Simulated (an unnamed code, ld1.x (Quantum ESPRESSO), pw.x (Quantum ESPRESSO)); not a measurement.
# Equation-of-state test of one TM potential (arsenic)

As, norm-conserving Troullier–Martins (Kleinman–Bylander form), made with ld1.x (Quantum ESPRESSO) 7.5 (PBE, scalar-relativistic). Core [Ar] 3d10, reference 4s2 4p3. Waves: 4s (bound): rc 1.45 bohr; 4p (bound): rc 1.94 bohr. Local part: the p channel. Core correction: a·sin(br)/r model core, default radius (core density twice the valence density).

Atomic tests: cutoffs needed: 35 Ry and 50 Ry (the cutoffs (Ry, on a coarse ladder) from which the occupation-weighted sum of valence levels, in a spherical-Bessel basis at the reference potential, stays within 10 and 1 mRy of its value at 400 Ry); ghost test: no extra level below or beside the all-electron valence levels (s, p, d, f tested) (spherical-Bessel basis up to 400 Ry, 20 bohr box); largest excitation error: -383 meV (all-electron minus pseudo) for 4s1 4p0, out of 7 test configurations.

Crystal test: sc As in pw.x 7.5, no spin, 12³ k-points, Fermi–Dirac smearing 0.01 Ry, cutoffs 60/240 Ry. The reference is all-electron LAPW (unnamed code) with the same functional, mesh and smearing; V0 and B0 come from Birch–Murnaghan fits to the pressures at five volumes. Errors are pseudo minus all-electron; Δ is the rms difference of the E(V) curves that follow from these fits, minima aligned, over ±6 % about the mean V0. Mesh and smearing are coarse, so the numbers serve the comparison and aren't converged zero-temperature values; the lattice is a test structure that the element need not adopt.

```tsv
V (Å³/atom)	P all-electron (GPa)	P pseudo (GPa)
19.489	3.99	-1.43
20.002	1.74	-3.19
20.515	-0.24	-4.71
21.028	-1.98	-6.02
21.541	-3.51	-7.20
```

All-electron: a0 = 2.735 Å (V0 = 20.45 Å³/atom), B0 = 75.1 GPa.

Pseudopotential: mean pressure error (GPa): -4.51. The pressure does not cross zero within the volumes sampled, so no fit is given. This is a poor potential for the solid.

**Question.** At the middle volume, how do free energy and pressure move when the wave cutoff is lowered (ecutrho kept at four times it)?

**Answer.**

| cutoff (Ry) | shift of F (meV/atom) | shift of P (GPa) |
| --- | --- | --- |
| 27 | +167.5 | -1.36 |
| 36 | +70.6 | -2.67 |
| 48 | +8.5 | -0.46 |

Input at the middle volume:

```
&control
  calculation='scf', prefix='x', pseudo_dir='./', outdir='./tmp', tstress=.true., disk_io='none'
/
&system
  ibrav=0, nat=1, ntyp=1, ecutwfc=60, ecutrho=240, nbnd=9,
  occupations='smearing', smearing='fd', degauss=0.01
/
&electrons
  conv_thr=1e-09, mixing_beta=0.4, electron_maxstep=70
/
ATOMIC_SPECIES
As 1.0 As.UPF
CELL_PARAMETERS angstrom
  2.73751920 0.00000000 0.00000000
  0.00000000 2.73751920 0.00000000
  0.00000000 0.00000000 2.73751920
ATOMIC_POSITIONS crystal
As 0.0000 0.0000 0.0000
K_POINTS automatic
12 12 12 0 0 0
```

```bash
pw.x < As.scf.in > As.scf.out
```

Lines of the output:

```
Message from routine setup:
     using ibrav=0 with symmetry is DISCOURAGED, use correct ibrav instead
     lattice parameter (alat)  =       5.1732  a.u.
     unit-cell volume          =     138.4421 (a.u.)^3
     number of electrons       =         5.00
     number of Kohn-Sham states=            9
     kinetic-energy cutoff     =      60.0000  Ry
     charge density cutoff     =     240.0000  Ry
     scf convergence threshold =      1.0E-09
     Exchange-correlation= PBE
     number of k points=    84  Fermi-Dirac smearing, width (Ry)=  0.0100
     iteration #  1     ecut=    60.00 Ry     beta= 0.40
     total energy              =     -17.90371607 Ry
     estimated scf accuracy    <       0.00262905 Ry
     iteration #  2     ecut=    60.00 Ry     beta= 0.40
     total energy              =     -17.90382388 Ry
     estimated scf accuracy    <       0.00095720 Ry
     iteration #  3     ecut=    60.00 Ry     beta= 0.40
     total energy              =     -17.90385235 Ry
     estimated scf accuracy    <       0.00000944 Ry
     iteration #  4     ecut=    60.00 Ry     beta= 0.40
     total energy              =     -17.90385478 Ry
     estimated scf accuracy    <       0.00000036 Ry
     iteration #  5     ecut=    60.00 Ry     beta= 0.40
     total energy              =     -17.90385499 Ry
     estimated scf accuracy    <       0.00000003 Ry
     iteration #  6     ecut=    60.00 Ry     beta= 0.40
     the Fermi energy is     7.8093 ev
!    total energy              =     -17.90385499 Ry
     estimated scf accuracy    <          3.8E-10 Ry
     smearing contrib. (-TS)   =      -0.00248727 Ry
     The total energy is F=E-TS. E is the sum of the following terms:
     one-electron contribution =       4.15945228 Ry
     hartree contribution      =       0.50385837 Ry
     xc contribution           =      -8.85305612 Ry
     ewald contribution        =     -13.71162225 Ry
     convergence has been achieved in   6 iterations
          total   stress  (Ry/bohr**3)                   (kbar)     P=      -47.05
     Message from routine punch:
     Nothing written, as per user request (disk_io='none')
```

The 8 pw.x runs together took about 64 s on one core of a shared server CPU.
